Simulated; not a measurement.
# Equation of state of chromium, dhcp

All numbers below come from DFT, LDA (PW92), plane waves (420 eV) with PAW, scalar-relativistic. (PAW data from PBE, frozen cores regenerated.)

The cell is scaled uniformly from the relaxed one, with fractional coordinates and shape fixed. Energies are extrapolated to zero smearing, pressures are those at the given smearing. Magnetic state: spin not included.

| V (Å³/atom) | E − E₀ (meV/atom) | P (GPa) |
| --- | --- | --- |
| 9.814 | 166.3 | 45.27 |
| 10.260 | 67.7 | 27.01 |
| 10.706 | 15.0 | 12.12 |
| 11.152 | 0.0 | -0.03 |
| 11.598 | 15.6 | -9.94 |
| 12.044 | 56.1 | -18.01 |
| 12.490 | 117.0 | -24.56 |

(1) Fit a third-order Birch-Murnaghan equation.

## Answers

(1) V₀ = 11.13 Å³/atom, B₀ = 275 GPa, B₀′ = 4.1.

Time and hardware: 7 timed runs behind this (inputs of 4 atoms) took 3.6 to 5.1 s of wall time each (median 4.4 s), on 2 threads of Intel Xeon Platinum 8375C (Ice Lake). The hosts were shared, and the program was a development build.
